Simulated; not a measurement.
# NaGdSe₂ in the NaFeO2-type structure

Level of theory: DFT, PBE+U (U_eff = 6 eV on Gd 4f), scalar-relativistic, collinear spin; plane waves to 420 eV with PAW datasets, Γ-centred 6×6×6 mesh, 0.05 eV Gaussian smearing. The datasets are the program's generated set soft_2.

```
Na Gd Se
1.0
     2.09664    1.21049    7.00648
    -2.09664    1.21049    7.00648
     0.00000   -2.42099    7.00648
Na Gd Se
1 1 2
Direct
  0.50000 0.50000 0.50000
  0.00000 0.00000 0.00000
  0.25614 0.25614 0.25614
  0.74386 0.74386 0.74386
```

The start was a prototype's sites filled with these elements, not a measured cell.

Magnetic state: ferromagnetic, site spin moments Gd 7.01 μB.

The geometry was relaxed with PBE+U and stays fixed; the gap of the first row includes a band path, the others are on their meshes. A negative pressure means that the level wants a smaller cell.

```tsv
level	k-mesh	gap (eV)	P (GPa)	largest spin moment (μB)	f electrons (Löwdin)
PBE+U (U_eff = 6 eV on Gd 4f)	6×6×6	1.58	0.0	7.01	7.04
```

Question: What do the gap, the largest spin moment and the pressure become under PBE+U (U_eff = 2 eV on Gd 4f) (6×6×6)?

Answer: Gap 1.62 eV, pressure -0.1 GPa, largest spin moment 6.96 μB.

Question: Give the gap, the largest spin moment and the pressure for PBE+U (U_eff = 6 eV on Gd 4f) with spin–orbit coupling, moments started along [001] (6×6×6).

Answer: Gap 1.43 eV, pressure 0.0 GPa, largest spin moment 6.68 μB.

Question: And under PBE+U (U_eff = 3 eV on Gd 4f) (6×6×6): gap, the largest spin moment, pressure?

Answer: Gap 1.60 eV, pressure -0.1 GPa, largest spin moment 6.98 μB.

Question: Give the gap, the largest spin moment and the pressure for PBE+U (U_eff = 7 eV on Gd 4f) (6×6×6).

Answer: Gap 1.57 eV, pressure 0.1 GPa, largest spin moment 7.02 μB.

**Why the levels differ.**

To first order a pressure P at this geometry moves the equilibrium volume by ΔV/V ≈ P/B0, with B0 = 36 GPa from PBE+U's equation of state: PBE+U (U_eff = 2 eV on Gd 4f) −0.12/36.2 = −0.3 %, about 26.6 Å³/atom (from 26.67). These are estimates, not relaxations.

From U = 2 to 7 eV on Gd the pressure goes from -0.1 to 0.1 GPa, the gap on the mesh from 1.62 eV to 1.57 eV, and the largest spin moment goes from 6.96 to 7.02 μB. The gap hardly moves, so neither edge belongs to the shell that U acts on.

Spin–orbit coupling narrows the gap on the mesh by 0.15 eV: it mixes and splits the levels near the band edges, and the outer parts move into the gap.

Site moments are integrated over atomic spheres, and over Gaussian weights of 0.5 Å with spin–orbit coupling, which catches less, so rows with and without it don't compare exactly; the coupling itself also lowers spin moments.

The run wasn't fully tested for a lower electronic state.

Pressures are a third of the stress tensor's trace.

Timing: 12 of the runs behind this (inputs of 4 atoms) needed 8.5 to 51 s of wall time each (median 44 s), on 2 threads of Arm Neoverse V2. Of these: PBE+U single point (3 runs), 8.5 to 10 s each; PBE+U fixed-volume relaxation (7 runs), 39 to 51 s each; PBE+U single point with spin-orbit coupling, 51 s. Launch command: `dft run input.yaml --threads 2 --pin off --max-ram 2662MiB --backend cpu --events-out ev --progress --plain --runs-dir out`. This isn't a like-for-like benchmark. The hosts were shared, and the program was a development build.
